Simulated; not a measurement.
input.yaml

```yaml
crystal:
  lattice:
    - [2.6376587952, 0.0, 0.0]
    - [0.0, 2.6376587952, 0.0]
    - [0.0, 0.0, 2.6376587952]
  atoms:
    - { symbol: W, position: [0.0, 0.0, 0.0] }
hamiltonian:
  xc: pbe
  pseudopotentials:
    kind: paw
    paw:
      W: "pseudopotentials/W.paw"
basis:
  ecutwfc: 420
  fft_grid_basis: typed
kpoints:
  mp_grid: { grid: [19, 19, 19], shift: [0, 0, 0] }
magnetization:
  spin_polarized: false
scf:
  occupations: { method: fermi_dirac, width: 0.1 }
```

Output

```
Engine: dft, x86_64-unknown-linux-gnu
Pseudopotentials: kind: paw
Pseudopotential: W, paw, valence charge 14, recommended cutoff 420 eV (normal) 
Functional definition: PBE
  parameter kappa = 0.804
  parameter beta = 0.06672455060314922
  exchange = pbe_x(kappa = kappa, mu = beta*pi^2/3)
  correlation = pbe_c(beta = beta)
Crystal: 1 atoms, lattice volume = 18.351 Å³
Basis set: ecut = 420 eV, 365 PW (Γ)
Bands: 11, of which v1, the nominal top of the filled ones, is band 7 counted from 1 (6 counted from 0)
Symmetry: 48 space group operations
Space group: Pm-3m (ITA 221), of the structure as read, at distance tolerance 2.6e-5 Å
k-points: 220 of 6859
Non-local potential: W, projectors of the file, l = 0: 3, l = 1: 2, l = 2: 2, l = 3: 1
PAW form: soft (Blöchl's): semilocal exchange-correlation on the pseudo side does not see the compensation charge
PAW one-centre angular grid: W, 590 points (default); XC on 64 Gauss nodes
Initial density: superposition of atomic densities (neutral atoms: chi_scale 0, normalization atom), corrected by the library's trained network
Initial wavefunctions: pseudopotential atomic-orbital guess
Functional: x = pbe(κ = 0.804, μ = 0.2195149727645171), c = pbe(β = 0.06672455060314922)
SCF iter   1: F=—  HF=-10383.396561 eV  |F-HF|=—  |Δ(HF+E_count)|=         —  Δρ=4.22e-3  dr2=1.16e-3  ethr=1.77e-3  ⟨swp⟩=5.0  Hψ=13226  notcnv=0
SCF iter   2: F=—  HF=-10383.396864 eV  |F-HF|=—  |Δ(HF+E_count)|=   3.03e-4  Δρ=2.56e-3  dr2=4.36e-4  ethr=8.32e-6  ⟨swp⟩=1.9  Hψ=4589  notcnv=0
SCF iter   3: F=—  HF=-10383.397079 eV  |F-HF|=—  |Δ(HF+E_count)|=   2.15e-4  Δρ=2.54e-4  dr2=8.40e-6  ethr=3.11e-6  ⟨swp⟩=1.5  Hψ=2766  notcnv=0
SCF iter   4: F=—  HF=-10383.397075 eV  |F-HF|=—  |Δ(HF+E_count)|=   4.22e-6  Δρ=9.32e-5  dr2=3.93e-7  ethr=6.00e-8  ⟨swp⟩=2.4  Hψ=3755  notcnv=0
iter 5 did not close the SCF: its close was put off for the readings that it lacked (scf_convergence_deferred on its scf_iter line)
SCF iter   5: F=-10383.397076 eV  HF=-10383.397076 eV  |F-HF|=3.15e-8  |Δ(HF+E_count)|=   4.35e-7  Δρ=2.17e-5  dr2=4.33e-8  ethr=2.81e-9  ⟨swp⟩=2.3  Hψ=3845  notcnv=0
SCF iter   6: F=-10383.397076 eV  HF=-10383.397076 eV  |F-HF|=2.96e-9  |Δ(HF+E_count)|=   1.70e-8  Δρ=6.22e-6  dr2=3.81e-9  ethr=3.09e-10  ⟨swp⟩=1.0  Hψ=7266  notcnv=0
SCF 1 converged in 6 iterations: F = -10383.397076 eV  dr2 = 3.81e-9
SCF converged after 6 iterations
Free energy (F): -10383.397076 eV
Harris-Foulkes:  -10383.397076 eV  (|F-HF|=2.96e-9)
Internal energy: -10383.367993 eV  (E = F + TS)
E sigma→0 (E₀):  -10383.382534 eV
Entropy (-TS):   -0.029083 eV (-29.083 meV/atom)
Fermi energy:    18.981939 eV
--- Per-component energies (eV) ---
  E_band       = -128.575033
  E_kinetic    = 448.163634
  E_local      = -758.760949  (includes V_loc(G=0)·N_el)
  E_nonlocal   = 2.889594
  E_hartree    = 270.656208
  E_xc         = -265.484974
  E_vxc        = -236.937464  (∫ρ·V_xc dr)
  E_paw        = -8562.858152  (= ΣΔE_a)
  E_vpaw       = -125.240554  (= ΣTr[D̂ρ^β])
  E_aug_tail   = -0.000054  (compensation charges beyond the density's cutoff)
  E_ewald      = -1517.973300
  E_smearing   = -0.029083  (= −TS)
  E_closure    = 0.000000  (closes the sum)
  Σ components = -10383.397076   (vs F -10383.397076, Δ=0.00e0)
```

The run behind this took 3.9 s (wall time) on one thread (processor not recorded). The program was a development build.
